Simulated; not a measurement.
Computed with an electronic-structure code, DFT PBE, scalar-relativistic, plane waves, PAW. Settings: cutoff 420 eV, Γ-centred meshes spaced at most about 0.3 Å⁻¹, and about 0.25 Å⁻¹ or finer for metals (2π included), Gaussian smearing. No spin polarisation.

Temperature and zero-point effects are left out.

**Question.** Which of these relaxed structures of AlMoW3 is the lowest in energy?
A.

```xyz
5
Lattice="3.2695 0.0000 0.0000 0.0000 3.2695 0.0000 0.0000 0.0000 8.1742" Properties=species:S:1:pos:R:3 pbc="T T T"
Al    1.6347    1.6347    3.1470
Mo    1.6347    1.6347    5.9367
W     1.6347    1.6347    0.3405
W     0.0000    0.0000    1.6365
W     0.0000    0.0000    4.6489
```

B.

```xyz
5
Lattice="2.2406 1.2936 4.5453 -2.2406 1.2936 4.5453 0.0000 -2.5872 4.5453" Properties=species:S:1:pos:R:3 pbc="T T T"
Al    0.0000    0.0000    0.0086
Mo    0.0000    0.0000    5.4856
W     0.0000    0.0000    2.8287
W     0.0000    0.0000    8.1364
W     0.0000    0.0000   10.8128
```

C.

```xyz
5
Lattice="-1.6109 1.6109 7.6318 1.6109 -1.6109 7.6318 1.6109 1.6109 -7.6318" Properties=species:S:1:pos:R:3 pbc="T T T"
Al    0.0000    0.0000    0.0097
Mo    0.0000    0.0000    9.1863
W     0.0000    0.0000    2.9810
W     0.0000    0.0000    6.0769
W     0.0000    0.0000   12.2734
```

D.

```xyz
5
Lattice="3.8035 0.0000 0.0000 0.0000 3.8035 0.0000 0.0000 0.0000 6.3594" Properties=species:S:1:pos:R:3 pbc="T T T"
Al    1.9017    1.9017    5.2129
Mo    0.0000    0.0000    4.7060
W     0.0000    1.9017    2.7438
W     0.0000    0.0000    0.8842
W     1.9017    0.0000    2.7438
```

**Answer.** B. The next of these, C, lies 57 meV/atom higher. Forms: B R3m; C I4mm; A P4mm; D P4mm. Counting all near atoms (those within 1.25 times the shortest distance at each site; a plus sign parts nearer from farther groups; a slash parts the counts of unlike sites): B has Al 14, Mo 8+6, W 14/8+6; C has Al 14, Mo 8+6, W 14/8+6; A has Al 10+4, Mo 6, W 6/13; D has Al 4+8, Mo 9, W 5/8+2. All come from invented guesses.

These runs have no spin–orbit coupling, which can matter for W. Cells relaxed within their symmetry can be saddle points. Some structure types and database cells were kept out of the candidates from the start, so a known form may be missing.
